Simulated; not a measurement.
## Two states of KCrF3

```yaml
crystal:
  lattice:
    - [-3.01276, 3.00488, 4.00867]
    - [3.06018, -3.02201, 4.05737]
    - [2.95319, 2.96244, -4.02160]
  atoms:
    - { symbol: F, position: [0.75122, 0.24765, 0.49399] }
    - { symbol: F, position: [0.26670, 0.76862, 0.52511] }
    - { symbol: Cr, position: [0.51624, 0.00094, 0.51519] }
    - { symbol: Cr, position: [0.01441, 0.50087, 0.50309] }
    - { symbol: K, position: [0.22891, 0.26544, 0.99429] }
    - { symbol: K, position: [0.75584, 0.74309, 0.00725] }
    - { symbol: F, position: [0.72407, 0.22981, 0.95413] }
    - { symbol: F, position: [0.22223, 0.28507, 0.49505] }
    - { symbol: F, position: [0.26357, 0.75910, 0.03164] }
    - { symbol: F, position: [0.75793, 0.72454, 0.48713] }
```

Single point with r2SCAN. Cutoff 500 eV, PAW datasets, 4×4×4 (shifted by 0.5, 0.5, 0.5 steps) k mesh, fermi-dirac filling (width 0.0266 eV).

State A: Cr3 up, Cr4 up (collinear spin). State B: Cr3 up, Cr4 down (collinear spin).

**Question.** Compare the two self-consistent states.

**Answer.** State A is lower by 9.1 meV an atom at zero smearing.

```
state  free energy (meV/atom)  largest moment in a small sphere (μB)  net moment (μB/cell)  gap on mesh (eV)  pressure (GPa)  largest force (eV/Å)
    A                     0.0                                   2.95                  8.00              0.72             2.1                  2.71
    B                     9.1                                   2.90                  0.00              1.41             2.0                  2.69
```

Origin: a strained cell with displaced atoms, so it need not be a known compound. Caveats: an odd or shifted mesh can miss the band edges, so this level's true gap may be smaller; atoms or cell far from equilibrium.

Time and hardware: of two timed runs behind this (inputs of 10 atoms), the shorter needed 2.4 min of wall time and the longer 2.6 min, on 2 threads (processor not recorded). The program was a development build.
